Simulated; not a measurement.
The numbers come from plane-wave PAW DFT: PBEsol, no spin polarisation, 420 eV, 3×3×4 (shifted by 0, 0, 0.5 steps) k points, fermi-dirac occupations (width 0.0164 eV). Nothing was relaxed.

Computed maps in the lattice plane spanned by a (left to right, 6.17 Å, 19 points from zero) and c (bottom to top, 6.16 Å, 19 points from zero), 106° apart, at height 0.433 along b. The fields are smooth PAW ones with compensation charges, not the true ones near nuclei.

Valence density. Digits on a logarithmic scale: 0 up to 0.03 e/Å³, each further digit a factor of 1.6, 9 from 1.3 e/Å³ up:
```
5433467887643223566
5432345665431124566
4322234443211123555
3211122221111123443
2222221111211112222
3344332233333211112
4566544455654311113
6787765678865321134
8888776899985321246
8668877999985311357
8678878999975211368
8888767999864211367
8876556787653211357
6654445677654211245
4433345677764311234
3222346888875321123
3222357877875321223
4323468867875322334
5433468888864223455
```

ELF. Ten even steps from '0' (0.02) to '9' (0.90):
```
3211599999973003344
3211378888630013444
3100134553100013443
1000000000000012333
0011000000000001111
1466420013442000000
7999742356775200003
9999864567776300027
9867876644677400168
7005886413476300279
5007876311565100489
8778765434652000489
9997544566541000489
9874224677653100268
5421025788886300135
1000147887898510001
1000379722899510001
2101599602998400122
3211699868997101333
```

Problem. The cell is Tl3AsS3. Which atoms lie within 0.2 Å of this plane, and where (fractions of a and c)?

Solution. As at (0.45, 0.45), S at (0.43, 0.05), S at (0.07, 0.45). The whole cell:
```yaml
crystal:
  lattice:
    - [6.17304, -0.01165, 0.00753]
    - [-1.69926, 5.96119, 0.00191]
    - [-1.67712, -2.23561, 5.49413]
  atoms:
    - { symbol: Tl, position: [0.98467, 0.98838, 0.58408] }
    - { symbol: Tl, position: [0.57755, 0.97640, 0.98017] }
    - { symbol: Tl, position: [0.00901, 0.63950, 0.00404] }
    - { symbol: As, position: [0.44861, 0.43257, 0.45114] }
    - { symbol: S, position: [0.42573, 0.39696, 0.05240] }
    - { symbol: S, position: [0.07476, 0.43300, 0.44902] }
    - { symbol: S, position: [0.43525, 0.07775, 0.40674] }
```

Origin: a strained cell with displaced atoms, so it need not be a known compound. Caveats: atoms or cell far from equilibrium.

The run behind this (7 atoms in its input) took 41 s of wall time on 2 threads (processor not recorded). The program was a development build.
